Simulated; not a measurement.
RaAlSiH (space group P3m1, from a cell of BaAlSiH)

Computed with an electronic-structure code (plane waves, PAW, 600 eV cutoff): PBE, scalar-relativistic, no spin polarisation, Γ-centred 6×6×4 mesh, 0.05 eV Gaussian smearing. The datasets are the program's generated set soft_2.

```yaml
crystal:
  lattice:
    - [4.37796, 0.00000, 0.00000]
    - [-2.18898, 3.79143, 0.00000]
    - [0.00000, 0.00000, 5.43023]
  atoms:
    - { symbol: Al, position: [0.66667, 0.33333, 0.46329] }
    - { symbol: Ra, position: [0.00000, 0.00000, 0.99680] }
    - { symbol: H, position: [0.66667, 0.33333, 0.14400] }
    - { symbol: Si, position: [0.33333, 0.66667, 0.53881] }
```

The cell came from substitution into a structure type; whether the compound takes it is for experiment to say.

The run above is the reference. The same cell was run again with other input settings; several of them aren't fit for production, so the rows show the settings' effect and aren't properties of the material.

```tsv
keys changed	outcome	ΔE (meV/atom)	P (GPa)	gap on the mesh (eV)	cell moment (μB)	largest force component (eV/Å)	SCF iterations	rough core-seconds	new warnings
none (reference)	converged	0.0	0.0	0.86	–	0.007	–	–	–
crystal.symmetry: {"detect": false}	converged	0.0	0.0	0.86	–	0.007	7	14	–
scf.eigensolver.kind: "davidson"	converged	0.0	0.0	0.86	–	0.007	8	6	–
```

These changes also left energy (to 0.1 meV/atom), pressure, gap, moment and forces as in the reference: scf.occupations.width: 0.05 → null; scf.occupations.method: "gaussian" → "tetrahedron"; scf.eigensolver.kind: "davidson"; basis.precision: "f64" | scf.occupations.width: 0.05 → 0.025; scf.occupations.method: "gaussian" → "fermi_dirac" | scf.initial_density.chi_scale: 0.3; basis.ecutwfc: 600 → "44.1 Ry" | scf.occupations.method: "gaussian" → "cold"; scf.occupations.width: 0.05 → 0.01 | accuracy: "high".

ΔE is the energy with the smearing extrapolated to zero. It is left out where the change alters the Hamiltonian or the spin treatment. The varied runs start from atomic densities (corrected by the program's trained start where that serves), with the default search for lower states unless a row changes it.

(1) What happens with these changes: hamiltonian.dispersion: "d4"?

(2) What happens with these changes: kpoints.mp_grid.grid: [6, 6, 4] → [4, 4, 3]; basis.ecutrho_ratio: 5 → 9?

Answers:

(1) outcome converged, P (GPa) -1.7, gap on the mesh (eV) 0.86, largest force component (eV/Å) 0.007, SCF iterations 7, rough core-seconds 5.

(2) outcome converged, ΔE (meV/atom) 12.9, P (GPa) 0.0, gap on the mesh (eV) 0.92, largest force component (eV/Å) 0.029, SCF iterations 7, rough core-seconds 4.

Changing scf.eigensolver.kind only steers the path to self-consistency, so the energy stays within 0.5 meV/atom.

The pair part of a dispersion correction pulls inward (a three-body part mostly pushes out), and in metals and ionic crystals with large ions it often overbinds.

For this crystal the k-mesh misses a band edge: under PBE at the relaxed cell a band path gives a gap of 0.81 eV where the mesh alone gives 0.86 eV, so gaps on the mesh are upper bounds.

Of the reference: Kohn–Sham gaps of semilocal functionals lie under measured ones, often by a third or more. These numbers lack spin–orbit coupling.

Hardware for the timed runs behind this: 2 threads of Arm Neoverse V2. The hosts were shared with other jobs. The program was a development build.
